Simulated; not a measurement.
Computed with an electronic-structure code, DFT PBE, scalar-relativistic, plane waves, PAW. All cells share a 420 eV cutoff and Γ-centred k meshes spaced at most about 0.3 Å⁻¹ (about 0.25 or finer for metals, 2π included). Spin is collinear.

These are static total energies at zero pressure.

Compare these two cells of GaRuC4N4, each relaxed at this level.

1. (parallel moments up to 1.5 μB)

```
CELL_PARAMETERS angstrom
5.97518 0.00000 0.00000
0.00000 5.97518 0.00000
0.00000 0.00000 5.97518
ATOMIC_POSITIONS crystal
Ga 0.00000 0.00000 0.00000
Ru 0.50000 0.50000 0.50000
C 0.18995 0.18995 0.18995
C 0.18995 0.81005 0.81005
C 0.81005 0.18995 0.81005
C 0.81005 0.81005 0.18995
N 0.30300 0.30300 0.30300
N 0.30300 0.69700 0.69700
N 0.69700 0.30300 0.69700
N 0.69700 0.69700 0.30300
```

2. (parallel moments up to 0.6 μB)

```
CELL_PARAMETERS angstrom
7.32034 0.00000 0.00000
0.00000 7.32034 0.00000
0.00000 0.00000 3.12816
ATOMIC_POSITIONS crystal
Ga 0.00000 0.00000 0.00000
Ru 0.50000 0.50000 0.00000
C 0.19643 0.80357 0.00000
C 0.80357 0.19643 0.00000
C 0.19643 0.19643 0.00000
C 0.80357 0.80357 0.00000
N 0.30936 0.69064 0.00000
N 0.69064 0.30936 0.00000
N 0.30936 0.30936 0.00000
N 0.69064 0.69064 0.00000
```

Question: Which would you expect to be lower, and how large is the difference?

Answer: Cell 2 is lower, by 21 meV/atom. Cell 1 has space group P-43m (No. 215), 21.3 Å³/atom and a gap of 0.85 eV on its mesh; cell 2 has space group P4/mmm (No. 123), 16.8 Å³/atom and no gap. The shortest distance is 1.17 Å (C–N) in cell 1 and 1.17 Å (C–N) in cell 2. The denser one is the lower, and pressure would at first widen the difference. Even the lower one lies +0.57 eV/atom against the reference forms of the elements (uncorrected), so neither is stable at this level. In cell 1, around Ga lie 4 C at 1.97 Å; around Ru lie 4 N at 2.04 Å; around C lie 1 N at 1.17 Å and 1 Ga at 1.97 Å; around N lie 1 C at 1.17 Å and 1 Ru at 2.04 Å. In cell 2, Ga is surrounded by 4 C at 2.03 Å; Ru is surrounded by 4 N at 1.97 Å; C has 1 N at 1.17 Å and 1 Ga at 2.03 Å; around N lie 1 C at 1.17 Å and 1 Ru at 1.97 Å. Both come from invented guesses.

For metals, differences of a few meV/atom aren't resolved. Kohn–Sham gaps at this level usually fall short of measured ones. Another magnetic order may lie lower. Cells relaxed within their symmetry can be saddle points.
